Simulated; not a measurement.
`BN[SiH](F)F` + acetic acid → `CC(=O)O[SiH](F)F` + `BN` at 500 K and 1 bar (ligand exchange at the Si–N bond).

Program: an electronic-structure code. Geometries: PBE0-D4/def2-TZVP. ΔE: electronic, gas phase. CCSD(T)/CBS adds triple-zeta CCSD(T) − MP2 to the extrapolated MP2 energy (def2 sets, frozen cores). This one scheme is used for every species. Each species was taken in one conformer, which may not be the lowest.

```csv
species,CCSD(T)/CBS energy (Eh),H − E (kJ/mol),S (J/(mol·K))
`BN[SiH](F)F`,-570.77155,183.8,394.2
`CC(=O)O`,-228.87529,193.9,329.7
`CC(=O)O[SiH](F)F`,-717.72603,229.1,449.4
`BN`,-81.93499,148.8,257.4
```

H − E and S are ideal-gas, rigid-rotor, harmonic terms from PBE0-D4/def2-TZVP, for one conformer and one mirror image of each species. 1 Eh = 2625.50 kJ/mol, R = 8.31446 J/(mol·K).

By hand: ΔE, ΔH, ΔS and ΔG.

ΔE = (-717.72603) + (-81.93499) − (-570.77155) − (-228.87529) = -0.01418 Eh = -37.2 kJ/mol. Δ(H − E) = 229.1 + 148.8 − 183.8 − 193.9 = 0.2, so ΔH = -37.0 kJ/mol. ΔS = 449.4 + 257.4 − 394.2 − 329.7 = -17.1 J/(mol·K). ΔG = -37.0 − 500 × (-17.1)/1000 = -28.4 kJ/mol.

By hand: the equilibrium constant, and the temperature at which ΔG would vanish if ΔH and ΔS stayed fixed.

log₁₀ K = −ΔG/(RT ln 10) = 3.0. ΔG = 0 at ΔH/ΔS = 2164 K, though so small a ΔS makes that figure unsure.

ΔH outweighs TΔS. A doubt of 5 kJ/mol in ΔE shifts log₁₀ K by 0.5 here. Other conformers and mirror images would add mixing entropy, several J/(mol·K) or more a flexible species. Modes under 60 cm⁻¹, often nearly free rotors, make the harmonic entropy too high. These are equilibria of isolated gas molecules and say nothing of rates. Largest T1 diagnostic: 0.015 (customary marks: 0.02 for closed shells, 0.045 for open ones).

Wall times of runs on species here (6 to 11 atoms): PBE0-D4/def2-TZVP relaxation (4 runs), 3.3 to 32 s each on 2 threads, plus one NVIDIA H100 GPU for one of the runs; PBE0-D4/def2-TZVP vibrational analysis (4 runs), 9 s to 2.2 min each on 2 threads, plus one NVIDIA H100 GPU for one of the runs. They ran on AMD EPYC 7R13 or Intel Xeon Platinum 8488C (where recorded). Some hosts and some GPUs were shared, so the times are rough. The program was a development build.
